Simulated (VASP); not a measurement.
The system is Ni5C2, a slab with vacuum.

```xyz
7
Lattice="2.4920 0.0000 0.0000 -1.2460 2.1581 0.0000 0.0000 0.0000 24.1360" Properties=species:S:1:pos:R:3 pbc="T T T"
Ni    0.0000    0.0000    6.5000
Ni    0.0000    1.4388    8.5340
Ni    1.2460    0.7194   10.5680
Ni    0.0000    0.0000   12.6020
Ni    0.0000    1.4388   14.6360
C     0.0000    1.4388   17.6360
C     1.2460    0.7194   17.6360
```

The cell was built by a generator and needn't be a form met in nature.

Base run:

- Program: VASP 6.6.1
- Functional: PBE
- Potentials or basis: VASP PAW PBE potentials, release 64 (Ni, C)
- Cutoff: 520 eV
- k mesh: 12 × 12 × 1
- Occupations: fermi-dirac, width 0.05 eV
- Spin: collinear spin, ferromagnetic start
- Starting moments: [1.0, 1.0, 1.0, 1.0, 1.0, 0.0, 0.0] μB

Its results: band gap on the k mesh none (metal or under the smearing width); net moment 3.44 μB per cell; site moments Ni +0.70, +0.71, +0.68, +0.69; C -0.00, +0.01 μB; largest force 0.261 eV/Å.

Problem. After a change of settings the same cell gave: band gap on the k mesh none (metal or under the smearing width); net moment 3.21 μB per cell; site moments Ni +0.64, +0.66, +0.67, +0.63; C -0.00, +0.01 μB; largest force 0.729 eV/Å. Which change was it?
A. functional from PBE to LDA; potentials or basis from VASP PAW PBE potentials, release 64 (Ni, C) to VASP PAW LDA potentials, release 64 (Ni, C)
B. dispersion from none to D4
C. dispersion from none to D3(BJ)
D. dispersion from none to TS

Solution. A.

Not every run made on this cell is shown here.

Time and hardware: 5 timed runs behind this (inputs of 7 atoms) needed 5 to 6.8 min of wall time each (median 6.2 min), on one MPI rank of Intel Xeon 6975P-C (Granite Rapids). Among them: LDA single point, 5 min; PBE single point, 6 min; PBE+D4 single point, 6.2 min; PBE+D3(BJ) single point, 6.4 min. Launch command: `mpirun -np 1 vasp_std > vasp.out`. The times give a sense of scale, and aren't a controlled comparison. The hosts were shared with other jobs, which can slow a run.
